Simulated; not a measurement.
Level of theory: DFT PBE, scalar-relativistic, plane waves, PAW. All cells share a 420 eV cutoff and Γ-centred k meshes spaced at most about 0.3 Å⁻¹ (2π included). No spin polarisation in the final relaxations.

Temperature and zero-point effects are left out.

Two relaxed structures of Cd₄TeSe₃:

A. Space group P3m1 (No. 156), trigonal, a = 4.457 Å, c = 14.564 Å. Cd on its first site has 4 Se at 2.69–2.71 Å; around Cd on its second site lie 3 Se at 2.71 Å and 1 Te at 2.87 Å; Cd on its third site is surrounded by 4 Se at 2.69–2.71 Å; Te is surrounded by 4 Cd at 2.81–2.87 Å; Se on its first site is surrounded by 4 Cd at 2.69–2.71 Å; 3 more sites not described.

B. Space group P-43m (No. 215), cubic, a = 6.302 Å. Cd is surrounded by 3 Se at 2.70 Å and 1 Te at 2.82 Å; Te has 4 Cd at 2.82 Å; around Se lie 4 Cd at 2.70 Å.

Question: Which is lower in energy, and by how much?

Answer: B is lower, by 4 meV/atom. A has Te and Se ordered on wurtzite sites, space group P3m1 (No. 156), 31.3 Å³/atom and a gap of 0.07 eV on its mesh; B has Te and Se ordered on zinc blende sites, space group P-43m (No. 215), 31.3 Å³/atom and a gap of 0.43 eV. Both come from invented guesses.

Spin–orbit coupling, which can matter for Te, is left out. Kohn–Sham gaps at this level usually fall short of measured ones. The missing spin–orbit coupling can work the other way here. Cells relaxed within their symmetry can be saddle points.

The small energy difference fits two tetrahedral networks with the same volume per atom, since wurtzite and zinc blende differ only in how their layers stack. It cannot be read as a pure stacking preference, however, because the Te arrangement changes too. In B every Cd binds one Te and three Se, whereas in A some Cd atoms have only Se neighbours and Te is concentrated in layers along the polar axis. Cd–Te contacts are longer than Cd–Se ones in both cells, as the larger Te atom requires, and the even distribution in B probably accommodates this mismatch with less strain.

The gaps differ far more than the energies. CdSe itself has similar gaps in the two stackings, so the near-closure in A probably stems from the ordering: Te 5p states lie above Se 4p states at the valence edge, and a polar layer sequence can add an internal field that pulls the band edges together. Neither structure is shown to be stable against separation into CdSe and CdTe or against a disordered alloy.

Of two of the runs behind this (PBE cell relaxation; inputs of 8 atoms), the shorter took 6 min of wall time and the longer 17 min, on one thread of Intel Xeon at 2.5 GHz (Skylake/Cascade Lake). Launch command: `dft run input.yaml --threads 1 --pin off --max-ram 2560MiB --backend cpu --events-out ev --progress --plain --runs-dir out`. The hosts were shared, and the program was a development build.
